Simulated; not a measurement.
A run on YOF, PbFCl type left the output below. The cell was relaxed beforehand with r2SCAN.

The cell given to it:
```cif
data_structure
_symmetry_space_group_name_H-M 'P 1'
_symmetry_Int_Tables_number 1
_cell_length_a 3.8660
_cell_length_b 3.8660
_cell_length_c 5.4952
_cell_angle_alpha 90.000
_cell_angle_beta 90.000
_cell_angle_gamma 90.000
_cell_volume 82.13
loop_
_atom_site_label
_atom_site_type_symbol
_atom_site_fract_x
_atom_site_fract_y
_atom_site_fract_z
_atom_site_occupancy
O1 O 0.50000 0.50000 0.00000 1
O2 O 0.00000 0.00000 0.00000 1
Y1 Y 0.50000 0.00000 0.80292 1
Y2 Y 0.00000 0.50000 0.19708 1
F1 F 0.50000 0.00000 0.40117 1
F2 F 0.00000 0.50000 0.59883 1
```

The output, standing remarks left out:
```
Functional definition: r2SCAN
Crystal: 6 atoms, lattice volume = 82.130 Å³
Basis set: ecut = 500 eV, 2081 PW (Γ)
Bands: 30, of which v1, the nominal top of the filled ones, is band 24 counted from 1 (23 counted from 0)
Symmetry: 16 space group operations
k-points: 56 of 144 (irreducible under 2 space group operations, time reversal used)
SCF 1 converged in 9 iterations: F = -10489.744478 eV  dr2 = 3.51e-11
Free energy (F): -10489.744478 eV
Fermi energy:    7.247414 eV
--- Per-component energies (eV) ---
  E_band       = -270.031258
  E_kinetic    = 1385.230320
  E_local      = -2837.179494
  E_nonlocal   = 339.016406
  E_hartree    = 997.985969
  E_xc         = -647.524406
  E_vxc        = -896.906488
  E_paw        = -6409.258986
  E_vpaw       = -311.751669
  E_vtau       = 55.583399
  E_ewald      = -3317.583875
  E_core_change = -0.434572
--- Dielectric response (ions clamped): 2 representative field directions + reference, on 56 of 144 k-points ---
  ε∞ (high-frequency dielectric tensor):
        3.295750     0.000000     0.000000
        0.000000     3.295750     0.000000
        0.000000     0.000000     2.961802
  Born effective charges Z* (e; rows j = field, columns β = displacement):
    site 0:
        -2.63438    0.00000    0.00000
         0.00000   -2.63438    0.00000
         0.00000    0.00000   -1.55337
    site 1:
        -2.63438    0.00000    0.00000
         0.00000   -2.63438    0.00000
         0.00000    0.00000   -1.55337
    site 2:
         3.71685    0.00000    0.00000
         0.00000    3.71685    0.00000
         0.00000    0.00000    3.35897
    site 3:
         3.71685    0.00000    0.00000
         0.00000    3.71685    0.00000
         0.00000    0.00000    3.35897
    site 4:
        -1.08248    0.00000    0.00000
         0.00000   -1.08248    0.00000
         0.00000    0.00000   -1.80560
    site 5:
        -1.08248    0.00000    0.00000
         0.00000   -1.08248    0.00000
         0.00000    0.00000   -1.80560
```

Task: What input produced it? Give the YAML.

Result:
```yaml
crystal:
  # lattice and atoms as above
kpoints:
  mp_grid: { grid: [6, 6, 4] }
hamiltonian:
  xc: r2scan
scf:
  occupations: { method: fixed }
dielectric: {}
```
A response with clamped ions alone is the dielectric block. The term E_vtau belongs to a meta-GGA, which reads the kinetic-energy density. This is the file that was run; thresholds and some counts can't be read off the log exactly.

Wall time 55 s on 1 × NVIDIA H100 80GB HBM3 with 2 threads of AMD EPYC 7R13 Processor (Zen 3), on a shared host, load about 3.0 per core; peak host memory 2.2 GiB.

(Calculated; spin-unpolarised; the phase may be known or hypothetical.)

For a response run the program warns that the ground state's bands aren't all converged, so ε∞ carries an extra error.
